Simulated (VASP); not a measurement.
A run of VASP 6.6.1 is set up as follows.

File INCAR:

```
PREC = Accurate
ENCUT = 520
EDIFF = 1E-8
ISMEAR = -1
SIGMA = 0.03
LREAL = False
LASPH = True
NELM = 100
ALGO = Fast
ISIF = 2
LWAVE = False
LCHARG = False
GGA = PE
LEFG = True
NBANDS = 8
```

The input KPOINTS:

```
regular mesh
0
Gamma
  15 15 15
```

File POSCAR:

```
C
1.0
    1.7755632117      0.0000000000      0.0000000000
    0.0000000000      1.7755632117      0.0000000000
    0.0000000000      0.0000000000      1.7755632117
C
1
Direct
    0.0000000000      0.0000000000      0.0000000000
```

Potentials or basis: VASP PAW PBE potentials, release 64 (C).

Launch:

```sh
$ cat potpaw_PBE.64/C/POTCAR > POTCAR
$ mpirun -np 1 vasp_std > vasp.out
```

Problem. Estimate the band gap on the k mesh.

Solution. None (metal or under the smearing width).

Problem. Estimate the pressure.

Solution. 0.1 GPa.

Electric field gradients, principal values (V/Å²):
| atom | Vxx | Vyy | Vzz |
| --- | --- | --- | --- |
| 1 C | 0.000 | 0.000 | 0.000 |

The VASP run behind this took 1.6 s on one MPI rank of Intel Xeon 6975P-C (Granite Rapids). The host was shared with other jobs, which can slow a run.
